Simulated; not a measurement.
The calculation used DFT PBE, scalar-relativistic, plane waves, PAW. All cells share a 420 eV cutoff and Γ-centred k meshes spaced at most about 0.3 Å⁻¹ (about 0.25 or finer for metals, 2π included). Spin is collinear.

Each guess is relaxed in cell and atoms at zero pressure, on a coarse mesh first where it starts far from rest and then on a converged one. The steps can't lower the symmetry of the start, but it can rise. Energies are static (0 K, no zero-point motion).

Two unrelaxed guesses for MnVC4N4:

Guess 1. (collinear spin from parallel moments)

```cif
data_structure
_symmetry_space_group_name_H-M 'P-43m'
_symmetry_Int_Tables_number 215
_cell_length_a 5.9069
_cell_length_b 5.9069
_cell_length_c 5.9069
_cell_angle_alpha 90.000
_cell_angle_beta 90.000
_cell_angle_gamma 90.000
_cell_volume 206.10
loop_
_atom_site_label
_atom_site_type_symbol
_atom_site_symmetry_multiplicity
_atom_site_Wyckoff_symbol
_atom_site_fract_x
_atom_site_fract_y
_atom_site_fract_z
_atom_site_occupancy
Mn1 Mn 1 a 0.00000 0.00000 0.00000 1
V1 V 1 b 0.50000 0.50000 0.50000 1
C1 C 4 e 0.18942 0.18942 0.18942 1
N1 N 4 e 0.30378 0.30378 0.30378 1
```

Guess 2. (collinear spin from parallel moments)

```cif
data_structure
_symmetry_space_group_name_H-M 'P-43m'
_symmetry_Int_Tables_number 215
_cell_length_a 5.9086
_cell_length_b 5.9086
_cell_length_c 5.9086
_cell_angle_alpha 90.000
_cell_angle_beta 90.000
_cell_angle_gamma 90.000
_cell_volume 206.28
loop_
_atom_site_label
_atom_site_type_symbol
_atom_site_symmetry_multiplicity
_atom_site_Wyckoff_symbol
_atom_site_fract_x
_atom_site_fract_y
_atom_site_fract_z
_atom_site_occupancy
Mn1 Mn 1 b 0.50000 0.50000 0.50000 1
V1 V 1 a 0.00000 0.00000 0.00000 1
C1 C 4 e 0.18732 0.18732 0.18732 1
N1 N 4 e 0.30164 0.30164 0.30164 1
```

Task: Where do they end, and which end is lower?

Result: Guess 1 ends lower, by 66 meV/atom. Guess 1: P-43m at 20.6 Å³/atom → P-43m at 19.3 Å³/atom; Guess 2: P-43m at 20.6 Å³/atom → P-43m at 21.5 Å³/atom. The shortest distance is 1.19 Å (C–N) in the end of guess 1 and 1.18 Å (C–N) in the end of guess 2. End of guess 1. Conventional cell: a = 5.776 Å. Around Mn lie 4 C at 1.92 Å; V is surrounded by 4 N at 1.89 Å; around C lie 1 N at 1.19 Å and 1 Mn at 1.92 Å; around N lie 1 C at 1.19 Å and 1 V at 1.89 Å. End of guess 2. Conventional cell: a = 5.989 Å. Around Mn lie 4 N at 1.98 Å; V has 4 C at 2.03 Å; C has 1 N at 1.18 Å and 1 V at 2.03 Å; N has 1 C at 1.18 Å and 1 Mn at 1.98 Å.

Ends held by symmetry can be saddle points. Even the lowest of the cells shown lies +0.26 eV/atom against the elements. In such compounds of Mn and V a zero gap at this level may well be an artefact, since no Hubbard U is applied. Another magnetic order may lie lower. Some candidate types were left out of the draw beforehand, so a known form may be missing.
